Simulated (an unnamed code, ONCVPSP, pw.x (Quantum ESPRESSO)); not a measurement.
**Equation-of-state test of one ONCV potential (tungsten (W))**

```json
{"Element": "W (Z = 74)", "Generator": "ONCVPSP 4.0.1.1 (patched build)", "Type": "optimised norm-conserving Vanderbilt (ONCV)", "Functional": "LDA (Perdew-Wang 92)", "Relativity": "scalar-relativistic", "Frozen core": "[Kr] 4d10 4f14", "Valence charge": "14", "Reference configuration": "5s2 5p6 5d4.5 6s1.5", "Partial waves": "5s+6s: rc 1.65 bohr, ncon 3, nbas 7, qcut 6 1/bohr, 2 projectors; 5p: rc 1.95 bohr, ncon 5, nbas 9, qcut 5.9 1/bohr, 1 projector; 5d: rc 2.75 bohr, ncon 4, nbas 9, qcut 5.7 1/bohr, 3 projectors, debl 3.2 Ha; f scattering state at 0.09 Ha: rc 2.95 bohr, ncon 4, nbas 7, qcut 3.4 1/bohr, 2 projectors, debl 1 Ha", "Local potential": "polynomial inside 1.25 bohr (lpopt 5, dvloc0 4 Ha)", "Core correction": "none"}
```

Crystal test: fcc W in pw.x 7.5, no spin, 14³ k-points, Fermi–Dirac smearing 0.01 Ry, cutoffs 45/180 Ry. The reference is all-electron LAPW (unnamed code) with the same functional, mesh and smearing; V0 and B0 come from Birch–Murnaghan fits to the pressures at five volumes. Errors are pseudo minus all-electron; Δ is the rms difference of the E(V) curves that follow from these fits, minima aligned, over ±6 % about the mean V0. Mesh and smearing are coarse, so the numbers serve the comparison and aren't converged zero-temperature values; the lattice is a test structure that the element need not adopt.

All-electron: a0 = 3.975 Å (V0 = 15.70 Å³/atom), B0 = 309.7 GPa.

Question: How far does the potential miss the all-electron equation of state?

Answer: mean pressure error (GPa): -3.21; a0 (Å): 3.961; a0 error (%): -0.34; B0 error (%): +1.8; Δ (meV/atom): 11.0. The largest radius (2.95 bohr) exceeds half the bond length (2.65 bohr), so the spheres overlap, which is one possible source of error among others. Atomic configuration tests: 1 of 4 tests not solved or not reliable.

```
V (Å³/atom)  P all-electron (GPa)  P pseudo (GPa)
     14.903                 17.87           14.29
     15.295                  8.51            5.13
     15.687                  0.24           -2.95
     16.079                 -7.07          -10.09
     16.471                -13.52          -16.38
```

Question: At the middle volume, how do free energy and pressure move when the wave cutoff is lowered (ecutrho kept at four times it)?

Answer:

| cutoff (Ry) | shift of F (meV/atom) | shift of P (GPa) |
| --- | --- | --- |
| 20 | +1535.1 | -68.31 |
| 27 | +164.9 | -9.09 |
| 36 | +9.1 | -0.50 |

The run at the middle volume (104 k-points, 8 iterations) took about 9.9 s on one core of a shared host (Intel(R) Xeon(R) Platinum 8488C, 96 threads, 744 GiB, load 37).
